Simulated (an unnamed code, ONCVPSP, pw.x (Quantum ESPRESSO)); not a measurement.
From atom to crystal: ONCV potential for Cu

Cu, optimised norm-conserving Vanderbilt (ONCV), made with ONCVPSP 4.0.1.1 (patched build) (PBE, scalar-relativistic). Core [Ar], reference 3d10 4s1. Waves: 4s: rc 2.30 bohr, ncon 4, nbas 7, qcut 3 1/bohr, 2 projectors, debl 1.4 Ha; p scattering state at 0.07 Ha: rc 2.50 bohr, ncon 4, nbas 8, qcut 3.6 1/bohr, 3 projectors, debl 2.5 Ha; 3d: rc 1.50 bohr, ncon 5, nbas 9, qcut 12.6 1/bohr, 2 projectors, debl 3.3 Ha. Local part: polynomial inside 1.10 bohr (lpopt 4, dvloc0 3 Ha). Core correction: Teter function, fcfact 5, rcfact 1.65.

In the p channel the program set the typed energies aside and used 0.050, 2.550, 5.050 Ha.

Atomic tests: cutoffs needed: 57 Ha and 64 Ha (the cutoffs (Ha) at which the residual kinetic energy of the hardest occupied pseudo-wave falls to 1 and 0.1 mHa per electron); ghost test: no bound ghost flagged; GHOST(+) flagged for s at 88.7 eV; configuration tests: 1 of 4 tests not solved or not reliable.

Crystal test: bcc Cu in pw.x 7.5, no spin, 16³ k-points, Fermi–Dirac smearing 0.01 Ry, cutoffs 150/600 Ry. The reference is all-electron LAPW (unnamed code) with the same functional, mesh and smearing; V0 and B0 come from Birch–Murnaghan fits to the pressures at five volumes. Errors are pseudo minus all-electron; Δ is the rms difference of the E(V) curves that follow from these fits, minima aligned, over ±6 % about the mean V0. Mesh and smearing are coarse, so the numbers serve the comparison and aren't converged zero-temperature values; the lattice is a test structure that the element need not adopt.

| V (Å³/atom) | P all-electron (GPa) | P pseudo (GPa) |
| --- | --- | --- |
| 11.418 | 7.97 | 8.19 |
| 11.719 | 3.63 | 3.20 |
| 12.019 | -0.10 | -1.02 |
| 12.319 | -3.30 | -4.63 |
| 12.620 | -6.04 | -7.73 |

All-electron: a0 = 2.885 Å (V0 = 12.01 Å³/atom), B0 = 138.4 GPa.

Pseudopotential: mean pressure error (GPa): -0.83; a0 (Å): 2.880; a0 error (%): -0.19; B0 error (%): +17.0; Δ (meV/atom): 2.4. The largest radius (2.50 bohr) exceeds half the bond length (2.36 bohr), so the spheres overlap, which is one possible source of error among others. This is a poor potential for the solid. Atomic configuration tests: 1 of 4 tests not solved or not reliable.

Task: At the middle volume, how do free energy and pressure move when the wave cutoff is lowered (ecutrho kept at four times it)?

Result:

| cutoff (Ry) | shift of F (meV/atom) | shift of P (GPa) |
| --- | --- | --- |
| 68 | +30479.4 | -1353.94 |
| 90 | +4532.6 | -367.26 |
| 120 | +105.6 | -17.37 |

The run at the middle volume (145 k-points, 10 iterations) took about 51 s on one core of a shared host (AMD EPYC 7R32, 96 threads, 187 GiB, load 12).
